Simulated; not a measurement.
## Stability of a relaxed cell of SbSe

Atoms and cell were relaxed at zero pressure (30.7 % in volume from the start). The relaxed cell:

```
Sb Se
1.0
     4.21520    0.00000    0.00000
    -2.10760    3.65047    0.00000
     0.00000    0.00000    7.21808
Sb Se
2 2
Direct
  0.00000 0.00000 0.00000
  0.00000 0.00000 0.50000
  0.33333 0.66667 0.25000
  0.66667 0.33333 0.75000
```

Space group P6_3/mmc (No. 194); conventional cell a = 4.215 Å, b = 4.215 Å, c = 7.218 Å, α = 90.00°, β = 90.00°, γ = 120.00°.

All energies were calculated with an electronic-structure code (PBE; 420 eV; 10×10×6 Γ-centred mesh; cold occupations of width 0.049 eV). Spin: none; no U, no spin-orbit coupling.

Question: What is its formation energy?

Answer: 0.033 eV an atom at 0 K against the elements' lowest computed crystals and the free molecules of gases, with no empirical correction.

Question: Does it lie on the convex hull?

Answer: Among the phases that we computed and relaxed alike, the lowest mixture with other formulas is 17 % Sb + 83 % Sb₂Se₃ (shares of atoms). The cell lies 252 meV an atom above it, so it would gain by splitting into them.

The start was: a known structure type with other elements put in, at an estimated volume. An invented cell need not be a known compound.

Caveats: differences under 20 meV an atom lie within the error of meshes and cutoff; the relaxation keeps the start's symmetry, so a distorted cell may lie lower.

Timing: the run behind this (4 atoms in its input) took 1.7 min on 2 threads (processor not recorded). Launch command: `dft run input.yaml --threads 2 --pin off --max-ram 3584MiB --backend cpu --events-out ev --progress --plain --runs-dir out`. The program was a development build.
